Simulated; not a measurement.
**LiBeBO3: a short molecular-dynamics run**

What does LiBeBO3 do over 60 steps of 1 fs at constant energy, with velocities drawn for 600 K? The cell is a slab of 12 atoms, taken as it stands, without a relaxation.

Program: an electronic-structure code. Level of theory: DFT PBE, plane waves, PAW, scalar-relativistic, no spin polarisation. These are calculated values, not measurements.

## Step 1: Starting point

The cell holds 12 atoms (B2Be2Li2O6): a = 5.807 Å, b = 4.658 Å, c = 19.969 Å, α = 90.00°, β = 90.00°, γ = 66.97°.

Structure file:

```xyz
12
Lattice="5.8072 0.0000 0.0000 1.8220 -4.2868 0.0000 0.0000 0.0000 19.9694" Properties=species:S:1:pos:R:3 pbc="T T T"
Li    1.5638   -1.0360    9.1172
Li    5.8826   -0.9087   11.0832
Be    2.7497   -0.3796   11.3995
Be    4.6047   -1.5773    8.5481
B     3.1919   -2.7907   10.4328
B     6.0781   -3.4608    9.9345
O     3.4132   -3.9427   10.5320
O     5.7014   -2.0512    9.4700
O     2.9822   -1.9932   11.4213
O     6.2804   -4.1644    8.8562
O     5.8994   -3.6771   11.1287
O     3.1894   -2.2955    9.0753
```

## Step 2: Molecular dynamics

input.yaml

```yaml
crystal:
  lattice:
    - [5.807223, 0.0, 0.0]
    - [1.822029, -4.286808, 0.0]
    - [0.0, 0.0, 19.96942057]
  atoms:
    - { symbol: Li, position: [0.193466, 0.241674, 0.45655614] }
    - { symbol: Li, position: [0.94648, 0.211966, 0.55500743] }
    - { symbol: Be, position: [0.445716, 0.088553, 0.57084951] }
    - { symbol: Be, position: [0.677484, 0.367935, 0.4280582] }
    - { symbol: B, position: [0.345401, 0.650991, 0.52243645] }
    - { symbol: B, position: [0.793339, 0.807324, 0.49748805] }
    - { symbol: O, position: [0.299188, 0.919733, 0.52740566] }
    - { symbol: O, position: [0.831651, 0.478488, 0.4742234] }
    - { symbol: O, position: [0.36765, 0.464957, 0.5719418] }
    - { symbol: O, position: [0.776693, 0.971437, 0.44348853] }
    - { symbol: O, position: [0.746739, 0.857768, 0.55728576] }
    - { symbol: O, position: [0.381209, 0.535473, 0.45445986] }
kpoints:
  mp_grid: { grid: [3, 4, 1] }
magnetization:
  spin_polarized: false
scf:
  occupations: { method: fermi_dirac, width: 0.05 }
hamiltonian:
  pseudopotentials: { kind: paw }
  xc: pbe
basis:
  ecutwfc: 420
md:
  timestep: 1.0
  n_steps: 60
  ensemble: nve
  temperature: 600.0
  initial_velocities: maxwell_boltzmann
  seed: 351991
```

Run with:

```
$ dft run input.yaml --threads 2 --pin off --max-ram 2560MiB --backend cpu --events-out ev --progress --plain --runs-dir out
```

Output:

```text
Warning: md: disabling space-group detection — thermal motion breaks the input geometry's symmetry, so no spatial operation reduces the k-mesh or symmetrises the density; time reversal is kept, so that k and −k are solved as one point where they differ and the mesh holds both, and exact exchange and, on two spinor components, a DFT+U term hold to it where the run has them: on two components no moment then forms, and a state that bears one, which a typed moment (crystal.atoms[].spin; refused beside efield: under a hybrid functional) reaches, can lie lower, under hf by electronvolts; crystal.symmetry.detect: false (a key that needs symmetry detection or time reversal refuses this as the deck is read) with time_reversal: false beside it drops time reversal too
Warning: RAYON_NUM_THREADS=2 ignored (pool sized by the plan → 2); use --threads N
Engine: dft, aarch64-unknown-linux-gnu
Pseudopotentials: kind: paw
Pseudopotential: Li, paw, valence charge 3, recommended cutoff 420 eV (normal), Li.paw
Pseudopotential: Be, paw, valence charge 2, recommended cutoff 420 eV (normal), Be.paw
Pseudopotential: B, paw, valence charge 3, recommended cutoff 420 eV (normal), B.paw
Pseudopotential: O, paw, valence charge 6, recommended cutoff 420 eV (normal), O.paw
Functional definition: PBE
  parameter kappa = 0.804
  parameter beta = 0.06672455060314922
  exchange = pbe_x(kappa = kappa, mu = beta*pi^2/3)
  correlation = pbe_c(beta = beta)
Crystal: 12 atoms, lattice volume = 497.128 Å³
Basis set: ecut = 420 eV, 9729 PW (Γ), exchange–correlation on 80×64×270 points (8 copies of the dense FFT grid, shifted against one another)
Bands: 38, of which v1, the nominal top of the filled ones, is band 26 counted from 1 (25 counted from 0)
Symmetry: 1 space group operations
k-points: 7 of 12 (time reversal used)
Non-local potential: Li, projectors of the file, l = 0: 3, l = 1: 2, l = 2: 1
Non-local potential: Be, projectors of the file, l = 0: 2, l = 1: 2, l = 2: 1
Non-local potential: B, projectors of the file, l = 0: 2, l = 1: 2, l = 2: 1
Non-local potential: O, projectors of the file, l = 0: 2, l = 1: 2, l = 2: 1
PAW form: soft (Blöchl's): semilocal exchange-correlation on the pseudo side does not see the compensation charge
PAW one-centre angular grid: Li, 110 points (default); XC on 64 Gauss nodes
PAW one-centre angular grid: Be, 110 points (default); XC on 64 Gauss nodes
PAW one-centre angular grid: B, 110 points (default); XC on 64 Gauss nodes
PAW one-centre angular grid: O, 110 points (default); XC on 64 Gauss nodes
Initial density: superposition of atomic densities (neutral atoms: chi_scale 0, normalization atom), corrected by the library's trained network
Initial wavefunctions: pseudopotential atomic-orbital guess
Functional: x = pbe(κ = 0.804, μ = 0.2195149727645171), c = pbe(β = 0.06672455060314922)
SCF iter   1: F=—  HF=-4319.690328 eV  |F-HF|=—  |Δ(HF+E_count)|=         —  Δρ=1.83e-3  dr2=1.50e-2  ethr=1.77e-3  ⟨swp⟩=7.7  Hψ=1478  notcnv=0  defer=18
preconditioner: auto → Resta (q_TF=auto, 1.873 Å⁻¹)  ε∞=1.7  [insulator: Δε(μ)=2.774 eV  Ē_g=13.360 eV  σ=0.050 eV  W_gap=1.00  n_scr=56 (ndim 8)  ℏωp=11.5 eV  f_vac=0.729  D(μ)=0.00/eV (n_scr^D=0)  ε∞_Penn≈1.7  vacuum switching on, ρ_ref=1.3e-2 e/Å³]
SCF iter   2: F=—  HF=-4319.692725 eV  |F-HF|=—  |Δ(HF+E_count)|=   2.40e-3  Δρ=1.15e-3  dr2=3.57e-3  ethr=2.89e-5  ⟨swp⟩=2.1  Hψ=517  notcnv=0  defer=37
SCF iter   3: F=—  HF=-4319.693339 eV  |F-HF|=—  |Δ(HF+E_count)|=   6.13e-4  Δρ=4.56e-4  dr2=5.90e-4  ethr=6.86e-6  ⟨swp⟩=2.0  Hψ=398  notcnv=0  defer=37
SCF iter   4: F=—  HF=-4319.694078 eV  |F-HF|=—  |Δ(HF+E_count)|=   7.40e-4  Δρ=1.72e-4  dr2=1.05e-4  ethr=1.13e-6  ⟨swp⟩=3.0  Hψ=440  notcnv=0  defer=37
SCF iter   5: F=—  HF=-4319.694205 eV  |F-HF|=—  |Δ(HF+E_count)|=   1.26e-4  Δρ=5.18e-5  dr2=1.01e-5  ethr=2.02e-7  ⟨swp⟩=2.0  Hψ=413  notcnv=0  defer=37
SCF iter   6: F=—  HF=-4319.694290 eV  |F-HF|=—  |Δ(HF+E_count)|=   8.57e-5  Δρ=1.72e-5  dr2=8.35e-7  ethr=1.95e-8  ⟨swp⟩=2.0  Hψ=432  notcnv=0  defer=38
SCF iter   7: F=—  HF=-4319.694291 eV  |F-HF|=—  |Δ(HF+E_count)|=   7.70e-7  Δρ=7.41e-6  dr2=2.12e-7  ethr=1.60e-9  ⟨swp⟩=2.0  Hψ=375  notcnv=0  defer=38
SCF iter   8: F=—  HF=-4319.694291 eV  |F-HF|=—  |Δ(HF+E_count)|=   6.23e-8  Δρ=2.11e-6  dr2=1.67e-8  ethr=4.08e-10  ⟨swp⟩=2.0  Hψ=389  notcnv=0  defer=38
SCF iter   9: F=-4319.694291 eV  HF=-4319.694291 eV  |F-HF|=5.39e-9  |Δ(HF+E_count)|=   4.38e-8  Δρ=5.65e-7  dr2=1.22e-9  ethr=2.31e-11  ⟨swp⟩=4.0  Hψ=803  notcnv=0
SCF 1 converged in 9 iterations: F = -4319.694291 eV  dr2 = 1.22e-9
md step     0: t =     0.00 fs  T =   600.0 K  F+E_penalty+E_count = -4319.69429114 eV  E_kin = 0.853116 eV  conserved = -4318.84117515 eV  (9 SCF iters)
Initial density: handed on by an earlier stage of this run
Initial wavefunctions: those handed on with the density
iter 1 solved again at ethr=3.54e-5 eV; its pass at ethr=3.10e-3 eV (dr2=1.84e-2 eV) is discarded
SCF iter   1: F=—  HF=-4319.937481 eV  |F-HF|=—  |Δ(HF+E_count)|=         —  Δρ=1.85e-3  dr2=1.78e-2  ethr=3.54e-5  ⟨swp⟩=4.3  Hψ=1309  notcnv=0
preconditioner: auto → Resta (q_TF=auto, 1.873 Å⁻¹)  ε∞=1.7  [insulator: Δε(μ)=2.653 eV  Ē_g=13.360 eV  σ=0.050 eV  W_gap=1.00  n_scr=56 (ndim 8)  ℏωp=11.5 eV  f_vac=0.726  D(μ)=0.00/eV (n_scr^D=0)  ε∞_Penn≈1.7  vacuum switching on, ρ_ref=1.3e-2 e/Å³]
SCF iter   2: F=—  HF=-4319.931642 eV  |F-HF|=—  |Δ(HF+E_count)|=   5.84e-3  Δρ=6.62e-4  dr2=1.47e-3  ethr=3.42e-5  ⟨swp⟩=2.7  Hψ=445  notcnv=0
SCF iter   3: F=—  HF=-4319.931471 eV  |F-HF|=—  |Δ(HF+E_count)|=   1.71e-4  Δρ=3.16e-4  dr2=3.43e-4  ethr=2.82e-6  ⟨swp⟩=2.0  Hψ=420  notcnv=0
SCF iter   4: F=—  HF=-4319.931441 eV  |F-HF|=—  |Δ(HF+E_count)|=   2.99e-5  Δρ=1.14e-4  dr2=4.26e-5  ethr=6.59e-7  ⟨swp⟩=2.0  Hψ=427  notcnv=0
SCF iter   5: F=—  HF=-4319.931463 eV  |F-HF|=—  |Δ(HF+E_count)|=   2.21e-5  Δρ=3.74e-5  dr2=5.53e-6  ethr=8.19e-8  ⟨swp⟩=2.0  Hψ=377  notcnv=0
SCF iter   6: F=—  HF=-4319.931494 eV  |F-HF|=—  |Δ(HF+E_count)|=   3.07e-5  Δρ=1.16e-5  dr2=4.87e-7  ethr=1.06e-8  ⟨swp⟩=2.0  Hψ=413  notcnv=0
SCF iter   7: F=—  HF=-4319.931494 eV  |F-HF|=—  |Δ(HF+E_count)|=   2.99e-7  Δρ=4.08e-6  dr2=5.48e-8  ethr=9.36e-10  ⟨swp⟩=2.1  Hψ=396  notcnv=0
SCF iter   8: F=-4319.931494 eV  HF=-4319.931494 eV  |F-HF|=1.91e-11  |Δ(HF+E_count)|=   2.84e-8  Δρ=1.61e-6  dr2=8.32e-9  ethr=2.31e-11  ⟨swp⟩=5.0  Hψ=868  notcnv=0
SCF 2 converged in 8 iterations: F = -4319.931494 eV  dr2 = 8.32e-9
md step     1: t =     1.00 fs  T =   762.6 K  F+E_penalty+E_count = -4319.93149409 eV  E_kin = 1.084330 eV  conserved = -4318.84716387 eV  (8 SCF iters)
iter 1 solved again at ethr=8.95e-5 eV; its pass at ethr=3.10e-3 eV (dr2=4.65e-2 eV) is discarded
SCF iter   1: F=—  HF=-4320.528549 eV  |F-HF|=—  |Δ(HF+E_count)|=         —  Δρ=2.76e-3  dr2=4.50e-2  ethr=8.95e-5  ⟨swp⟩=4.0  Hψ=1320  notcnv=0
preconditioner: auto → Resta (q_TF=auto, 1.873 Å⁻¹)  ε∞=1.8  [insulator: Δε(μ)=2.742 eV  Ē_g=13.321 eV  σ=0.050 eV  W_gap=1.00  n_scr=56 (ndim 8)  ℏωp=11.5 eV  f_vac=0.726  D(μ)=0.00/eV (n_scr^D=0)  ε∞_Penn≈1.8  vacuum switching on, ρ_ref=1.3e-2 e/Å³]
SCF iter   2: F=—  HF=-4320.512757 eV  |F-HF|=—  |Δ(HF+E_count)|=   1.58e-2  Δρ=9.38e-4  dr2=2.79e-3  ethr=8.66e-5  ⟨swp⟩=4.3  Hψ=511  notcnv=0  defer=2
SCF iter   3: F=—  HF=-4320.512181 eV  |F-HF|=—  |Δ(HF+E_count)|=   5.76e-4  Δρ=3.85e-4  dr2=4.42e-4  ethr=5.36e-6  ⟨swp⟩=2.0  Hψ=434  notcnv=0
SCF iter   4: F=—  HF=-4320.512151 eV  |F-HF|=—  |Δ(HF+E_count)|=   3.06e-5  Δρ=1.57e-4  dr2=8.29e-5  ethr=8.51e-7  ⟨swp⟩=2.0  Hψ=442  notcnv=0
SCF iter   5: F=—  HF=-4320.512147 eV  |F-HF|=—  |Δ(HF+E_count)|=   3.41e-6  Δρ=5.40e-5  dr2=1.13e-5  ethr=1.59e-7  ⟨swp⟩=2.0  Hψ=397  notcnv=0
SCF iter   6: F=—  HF=-4320.512175 eV  |F-HF|=—  |Δ(HF+E_count)|=   2.74e-5  Δρ=1.55e-5  dr2=7.60e-7  ethr=2.17e-8  ⟨swp⟩=2.0  Hψ=401  notcnv=0
SCF iter   7: F=—  HF=-4320.512175 eV  |F-HF|=—  |Δ(HF+E_count)|=   5.30e-7  Δρ=4.28e-6  dr2=5.58e-8  ethr=1.46e-9  ⟨swp⟩=2.0  Hψ=388  notcnv=0
SCF iter   8: F=—  HF=-4320.512175 eV  |F-HF|=—  |Δ(HF+E_count)|=   5.89e-8  Δρ=1.83e-6  dr2=1.27e-8  ethr=2.31e-11  ⟨swp⟩=5.0  Hψ=913  notcnv=0
SCF iter   9: F=-4320.512175 eV  HF=-4320.512175 eV  |F-HF|=1.34e-10  |Δ(HF+E_count)|=  5.68e-10  Δρ=5.20e-7  dr2=8.65e-10  ethr=2.31e-11  ⟨swp⟩=4.0  Hψ=783  notcnv=0
SCF 3 converged in 9 iterations: F = -4320.512175 eV  dr2 = 8.65e-10
```

(Part 1 of 2 ends here.)

Cost: the run behind this (12 atoms in its input) needed 3.9 min on 2 threads of Arm Neoverse V1, with a peak memory of 0.7 GiB. The host was shared, and the program was a development build.
